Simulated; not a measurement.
Input

```yaml
crystal:
  lattice:
    - [4.9710847407, 0.0, 0.0]
    - [-2.4855423704, 4.3050856698, 0.0]
    - [0.0, 0.0, 2.9709649293]
  atoms:
    - { symbol: Au, position: [1.0, 1.0, 0.0] }
    - { symbol: Au, position: [0.3333333333, 0.6666666667, 0.5] }
    - { symbol: Au, position: [0.6666666667, 0.3333333333, 0.5] }
hamiltonian:
  xc: rpbe
  pseudopotentials:
    kind: paw
    paw:
      Au: "pseudopotentials/Au.paw"
basis:
  ecutwfc: 420
  fft_grid_basis: typed
kpoints:
  mp_grid: { grid: [9, 9, 12], shift: [0, 0, 0] }
magnetization:
  spin_polarized: false
scf:
  occupations: { method: fermi_dirac, width: 0.1 }
  lower_state_search: "off"
output:
  stress: true
```

and its output:

```
Engine: dft, aarch64-unknown-linux-gnu
Pseudopotentials: kind: paw
Pseudopotential: Au, paw, valence charge 19, recommended cutoff 420 eV (normal) 
Functional definition: RPBE
  parameter kappa = 0.804
  parameter beta = 0.06672455060314922
  exchange = rpbe_x(kappa = kappa, mu = beta*pi^2/3)
  correlation = pbe_c(beta = beta)
Crystal: 3 atoms, lattice volume = 63.581 Å³
Basis set: ecut = 420 eV, 1251 PW (Γ)
Bands: 33, of which v1, the nominal top of the filled ones, is band 29 counted from 1 (28 counted from 0)
Symmetry: 24 space group operations
Space group: P6/mmm (ITA 191), of the structure as read, at distance tolerance 4.0e-5 Å
k-points: 84 of 972
Non-local potential: Au, projectors of the file, l = 0: 3, l = 1: 2, l = 2: 2, l = 3: 1
PAW form: soft (Blöchl's): semilocal exchange-correlation on the pseudo side does not see the compensation charge
PAW frozen core: Au, regenerated for the run's functional, and the local potential with it (the file was generated under x = pbe(κ = 0.804, μ = 0.2195149727645171), c = pbe(β = 0.06672455060314922))
PAW one-centre angular grid: Au, 590 points (default); XC on 64 Gauss nodes
Initial density: superposition of atomic densities (neutral atoms: chi_scale 0, normalization atom), corrected by the library's trained network
Initial wavefunctions: pseudopotential atomic-orbital guess
Functional: x = rpbe, c = pbe(β = 0.06672455060314922)
SCF iter   1: F=—  HF=-39490.061602 eV  |F-HF|=—  |Δ(HF+E_count)|=         —  Δρ=4.13e-3  dr2=1.12e-2  ethr=1.77e-3  ⟨swp⟩=5.6  Hψ=9203  notcnv=0
SCF iter   2: F=—  HF=-39490.061272 eV  |F-HF|=—  |Δ(HF+E_count)|=   3.30e-4  Δρ=1.78e-3  dr2=1.87e-3  ethr=1.96e-5  ⟨swp⟩=2.3  Hψ=4612  notcnv=0
SCF iter   3: F=—  HF=-39490.061092 eV  |F-HF|=—  |Δ(HF+E_count)|=   1.80e-4  Δρ=4.83e-4  dr2=8.55e-5  ethr=3.28e-6  ⟨swp⟩=2.0  Hψ=3957  notcnv=0
SCF iter   4: F=—  HF=-39490.061132 eV  |F-HF|=—  |Δ(HF+E_count)|=   4.07e-5  Δρ=7.93e-5  dr2=3.47e-6  ethr=1.50e-7  ⟨swp⟩=2.0  Hψ=5022  notcnv=0
SCF iter   5: F=—  HF=-39490.061134 eV  |F-HF|=—  |Δ(HF+E_count)|=   1.16e-6  Δρ=1.93e-5  dr2=1.97e-7  ethr=6.09e-9  ⟨swp⟩=2.0  Hψ=4081  notcnv=0
SCF iter   6: F=-39490.061134 eV  HF=-39490.061134 eV  |F-HF|=3.33e-9  |Δ(HF+E_count)|=   1.36e-7  Δρ=5.53e-6  dr2=1.98e-8  ethr=1.75e-10  ⟨swp⟩=4.2  Hψ=9322  notcnv=0
SCF 1 converged in 6 iterations: F = -39490.061134 eV  dr2 = 1.98e-8
SCF converged after 6 iterations
Free energy (F): -39490.061134 eV
Harris-Foulkes:  -39490.061134 eV  (|F-HF|=3.33e-9)
Internal energy: -39490.029125 eV  (E = F + TS)
E sigma→0 (E₀):  -39490.045129 eV
Entropy (-TS):   -0.032009 eV (-10.670 meV/atom)
Fermi energy:    15.387095 eV
--- Per-component energies (eV) ---
  E_band       = -875.064728
  E_kinetic    = 1807.853420
  E_local      = -6100.299430  (includes V_loc(G=0)·N_el)
  E_nonlocal   = 222.696629
  E_hartree    = 2549.131848
  E_xc         = -680.196495
  E_vxc        = -818.781042  (∫ρ·V_xc dr)
  E_paw        = -29163.513289  (= ΣΔE_a)
  E_vpaw       = -1084.803797  (= ΣTr[D̂ρ^β])
  E_aug_tail   = 0.004401  (compensation charges beyond the density's cutoff)
  E_ewald      = -8125.564596
  E_core_change = -0.141613  (= ΣΔE_core)
  E_smearing   = -0.032009  (= −TS)
  E_closure    = 0.000000  (closes the sum)
  Σ components = -39490.061134   (vs F -39490.061134, Δ=0.00e0)
--- Stress (GPa, compression-positive) ---
       -8.767190      -0.000000       0.000000
        0.000000      -8.767190       0.000000
        0.000000       0.000000     -10.054923
  P = ⅓ Tr σ = -9.1964 GPa (-91.964 kbar)
```

The RPBE equation of state behind this (3 atoms in its input) needed 5.6 s on 2 threads of Arm Neoverse N1. The host was shared with other jobs. The program was a development build.
